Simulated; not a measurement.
**Na started in the widest void in zincblende BeS, 65 atoms, charge +1**

Level of theory: DFT, PBEsol, PAW, plane waves.

Command:

```sh
dft run in.yaml --threads 8 --pin off --max-ram 17100MiB --runs-dir r --events-out ev --progress --plain
```

The input less its lattice and atoms:

```yaml
crystal:
  symmetry: { detect: false }
kpoints:
  mp_grid: { grid: [1, 1, 1], shift: [0.25, 0.25, 0.25] }
hamiltonian:
  xc: pbesol
total_charge: 1
scf:
  occupations: { method: fermi_dirac, width: 0.01 }
relax:
  f_tol: 0.03
  max_steps: 80
  escape_saddle: false
  adjacent_minimum: "off"
output:
  forces: true
  eigenvalues: true
  populations: true
  charged_corrections: { epsilon: 7.1 }
```

Start:

```
Be S Na
1.0
     9.67599    0.00000    0.00000
     0.00000    9.67599    0.00000
     0.00000    0.00000    9.67599
Be S Na
32 32 1
Direct
  0.00186 0.00213 0.99906
  0.00299 0.00178 0.50002
  0.00262 0.49929 0.99945
  0.99980 0.49897 0.50212
  0.50055 0.99992 0.99814
  0.49613 0.00310 0.49855
  0.50259 0.49563 0.00078
  0.49902 0.50038 0.49974
  0.25019 0.24935 0.00106
  0.25134 0.24777 0.50259
  0.24986 0.74877 0.00358
  0.24705 0.75085 0.50273
  0.75035 0.24664 0.00177
  0.74942 0.24814 0.49905
  0.75105 0.74884 0.99984
  0.74527 0.75338 0.49909
  0.25255 0.99863 0.24908
  0.24964 0.00324 0.75260
  0.24752 0.49928 0.25031
  0.25332 0.50405 0.75332
  0.75105 0.99949 0.25240
  0.75103 0.99961 0.75048
  0.74910 0.49894 0.24974
  0.75078 0.49865 0.75217
  0.00245 0.24736 0.24805
  0.99906 0.24991 0.75275
  0.99596 0.74906 0.24841
  0.00124 0.75004 0.74942
  0.49830 0.24898 0.25322
  0.50232 0.25003 0.74823
  0.50067 0.75155 0.25015
  0.49856 0.74695 0.75119
  0.12232 0.12602 0.12442
  0.12709 0.12461 0.62388
  0.12201 0.62285 0.12564
  0.12289 0.62397 0.62366
  0.62574 0.12336 0.12127
  0.62215 0.12799 0.62422
  0.62482 0.62653 0.12662
  0.62630 0.62443 0.62290
  0.37455 0.37550 0.12344
  0.37078 0.38039 0.61989
  0.37460 0.87287 0.12567
  0.37676 0.87468 0.62475
  0.87784 0.37344 0.12344
  0.87991 0.37610 0.62433
  0.87374 0.87612 0.12201
  0.87393 0.87257 0.62306
  0.37442 0.12371 0.37573
  0.37585 0.12300 0.87746
  0.37423 0.62619 0.37168
  0.37919 0.62531 0.87532
  0.87207 0.11844 0.37647
  0.87717 0.12213 0.87682
  0.87730 0.62287 0.37329
  0.87528 0.62036 0.87574
  0.12419 0.37688 0.37254
  0.12605 0.37593 0.87416
  0.12444 0.87090 0.37562
  0.12107 0.87368 0.87436
  0.62404 0.37595 0.37379
  0.62539 0.37516 0.87381
  0.62588 0.87376 0.37001
  0.62803 0.87756 0.87498
  0.37652 0.37498 0.37659
```

Steps:

```
 step  energy less the first (eV)  largest force component (eV/Å)
start                       0.000                           2.032
    1                      -1.190                           1.132
    2                      -1.671                           0.103
    3                      -1.675                           0.037
    4                      -1.676                           0.006
```

A structure on the way, about -1.67 eV from the start:

```
Be S Na
1.0
     9.67599    0.00000    0.00000
     0.00000    9.67599    0.00000
     0.00000    0.00000    9.67599
Be S Na
32 32 1
Direct
  0.99961 0.99901 0.99954
  0.99784 0.99733 0.49913
  0.99784 0.49899 0.99762
  0.99757 0.50151 0.50185
  0.49948 0.99727 0.99762
  0.50191 0.99691 0.50180
  0.50202 0.50133 0.99757
  0.51130 0.51102 0.51132
  0.24803 0.24738 0.99717
  0.23893 0.23838 0.51082
  0.25036 0.75151 0.99762
  0.24792 0.75201 0.50178
  0.75212 0.24998 0.99770
  0.75259 0.24756 0.50173
  0.75017 0.74958 0.99957
  0.75208 0.75172 0.49924
  0.24778 0.99703 0.24755
  0.25039 0.99756 0.75175
  0.23835 0.51030 0.23860
  0.24804 0.50153 0.75222
  0.75202 0.99730 0.25031
  0.75016 0.99925 0.74996
  0.75263 0.50146 0.24781
  0.75217 0.49898 0.75201
  0.99741 0.24729 0.24758
  0.99780 0.24997 0.75203
  0.99776 0.75157 0.25017
  0.99973 0.74972 0.75000
  0.51106 0.23821 0.23884
  0.50210 0.24746 0.75252
  0.50181 0.75203 0.24795
  0.49936 0.75167 0.75197
  0.12488 0.12435 0.12456
  0.11964 0.11918 0.63032
  0.11957 0.63018 0.11931
  0.12508 0.62494 0.62511
  0.63065 0.11918 0.11948
  0.62540 0.12468 0.62511
  0.62541 0.62486 0.12494
  0.63093 0.63044 0.63069
  0.37498 0.37447 0.11829
  0.37529 0.37482 0.63154
  0.37521 0.87472 0.12394
  0.37521 0.87477 0.62593
  0.87527 0.37471 0.12389
  0.87536 0.37480 0.62598
  0.87508 0.87466 0.12449
  0.87523 0.87477 0.62542
  0.37507 0.11810 0.37490
  0.37525 0.12369 0.87488
  0.37510 0.63150 0.37496
  0.37531 0.62567 0.87503
  0.87511 0.12369 0.37489
  0.87520 0.12426 0.87501
  0.87532 0.62569 0.37505
  0.87523 0.62523 0.87497
  0.11849 0.37444 0.37481
  0.12435 0.37473 0.87490
  0.12421 0.87470 0.37488
  0.12467 0.87470 0.87486
  0.63192 0.37490 0.37508
  0.62619 0.37481 0.87505
  0.62613 0.87470 0.37501
  0.62577 0.87477 0.87498
  0.37532 0.37497 0.37510
```

End:

```
Be S Na
1.0
     9.67599    0.00000    0.00000
     0.00000    9.67599    0.00000
     0.00000    0.00000    9.67599
Be S Na
32 32 1
Cartesian
  9.6728 9.6684 9.6709
  9.6536 9.6490 4.8280
  9.6537 4.8251 9.6518
  9.6517 4.8516 4.8543
  4.8298 9.6492 9.6516
  4.8564 9.6471 4.8542
  4.8565 4.8518 9.6493
  4.9579 4.9529 4.9554
  2.3968 2.3921 9.6474
  2.3017 2.2973 4.9451
  2.4242 7.2728 9.6519
  2.3999 7.2765 4.8549
  7.2772 2.4198 9.6519
  7.2813 2.3952 4.8549
  7.2571 7.2524 9.6728
  7.2792 7.2745 4.8292
  2.3968 9.6443 2.3950
  2.4245 9.6492 7.2755
  2.3030 4.9434 2.3001
  2.3999 4.8520 7.2793
  7.2774 9.6493 2.4225
  7.2569 9.6701 7.2552
  7.2813 4.8522 2.3979
  7.2793 4.8266 7.2774
  9.6491 2.3922 2.3949
  9.6540 2.4197 7.2752
  9.6540 7.2727 2.4223
  9.6748 7.2522 7.2549
  4.9473 2.2979 2.2997
  4.8565 2.3953 7.2792
  4.8571 7.2769 2.3977
  4.8314 7.2746 7.2769
  1.2081 1.2035 1.2062
  1.1553 1.1505 6.1039
  1.1552 6.1010 1.1533
  1.2105 6.0467 6.0494
  6.1058 1.1505 1.1534
  6.0514 1.2059 6.0495
  6.0515 6.0468 1.2086
  6.1101 6.1053 6.1081
  3.6280 3.6234 1.1421
  3.6324 3.6276 6.1153
  3.6307 8.4636 1.2004
  3.6313 8.4649 6.0569
  8.4682 3.6261 1.2004
  8.4697 3.6267 6.0569
  8.4684 8.4637 1.2054
  8.4692 8.4647 6.0528
  3.6277 1.1395 3.6258
  3.6308 1.1977 8.4665
  3.6325 6.1128 3.6303
  3.6313 6.0543 8.4674
  8.4683 1.1977 3.6289
  8.4684 1.2027 8.4664
  8.4695 6.0542 3.6293
  8.4694 6.0500 8.4675
  1.1440 3.6231 3.6258
  1.2025 3.6261 8.4664
  1.2024 8.4635 3.6290
  1.2072 8.4637 8.4663
  6.1172 3.6278 3.6305
  6.0589 3.6267 8.4675
  6.0589 8.4649 3.6293
  6.0546 8.4646 8.4675
  3.6320 3.6275 3.6304
```

The run converged.

Time: 45 s of wall time on 8 threads of a Neoverse-N1 processor, on a host shared with other runs; peak host memory 1.4 GiB.

(1) How much energy did the relaxation gain, and which atom moved most?

The one k point has no symmetry partners, which can distort the end along one axis.

Answers

(1) 1.68 eV in 4 steps, from a start with small random displacements (neighbours that lie too close to an added atom are first pushed off); atom 29 (Be) moved 0.23 Å, the median atom 0.05 Å (drift of the whole cell removed).
